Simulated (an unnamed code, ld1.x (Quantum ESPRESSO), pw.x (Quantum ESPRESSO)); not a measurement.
tin (Sn): does the TM potential hold in the solid?

```json
{
  "Element": "tin",
  "Generator": "ld1.x (Quantum ESPRESSO) 7.5",
  "Type": "norm-conserving Troullier–Martins (Kleinman–Bylander form)",
  "Functional": "PBEsol",
  "Relativity": "scalar-relativistic",
  "Frozen core": "[Kr] 4d10",
  "Valence charge": "4",
  "Reference configuration": "5s2 5p1.5 (charge +0.5)",
  "Partial waves": "5s (bound): rc 1.60 bohr; 5d channel at 0.05 Ry: rc 2.55 bohr; 5p (bound): rc 2.45 bohr",
  "Local potential": "the p channel",
  "Core correction": "a·sin(br)/r model core, default radius (core density twice the valence density)"
}
```

Atomic tests: cutoffs needed: 35 Ry and 90 Ry (the cutoffs (Ry, on a coarse ladder) from which the occupation-weighted sum of valence levels, in a spherical-Bessel basis at the reference potential, stays within 10 and 1 mRy of its value at 400 Ry); ghost test: no extra level below or beside the all-electron valence levels (s, d, p, f tested) (spherical-Bessel basis up to 400 Ry, 20 bohr box); largest excitation error: -72 meV (all-electron minus pseudo) for 5s0 5p4, out of 7 test configurations.

Crystal test: fcc Sn in pw.x 7.5, no spin, 12³ k-points, Fermi–Dirac smearing 0.01 Ry, cutoffs 110/440 Ry. The reference is all-electron LAPW (unnamed code) with the same functional, mesh and smearing; V0 and B0 come from Birch–Murnaghan fits to the pressures at five volumes. Errors are pseudo minus all-electron; Δ is the rms difference of the E(V) curves that follow from these fits, minima aligned, over ±6 % about the mean V0. Mesh and smearing are coarse, so the numbers serve the comparison and aren't converged zero-temperature values; the lattice is a test structure that the element need not adopt.

All-electron: a0 = 4.732 Å (V0 = 26.49 Å³/atom), B0 = 55.2 GPa.

How far does the potential miss the all-electron equation of state?

mean pressure error (GPa): -0.60; a0 (Å): 4.715; a0 error (%): -0.36; B0 error (%): +3.2; Δ (meV/atom): 3.5.

```
V (Å³/atom)  P all-electron (GPa)  P pseudo (GPa)
     25.225                  3.04            2.38
     25.889                  1.34            0.71
     26.553                 -0.13           -0.73
     27.217                 -1.40           -1.97
     27.881                 -2.50           -3.04
```

The run at the middle volume (72 k-points, 7 iterations) took about 35 s on one core of a shared host (Neoverse-V2, 96 threads, 742 GiB, load 52).
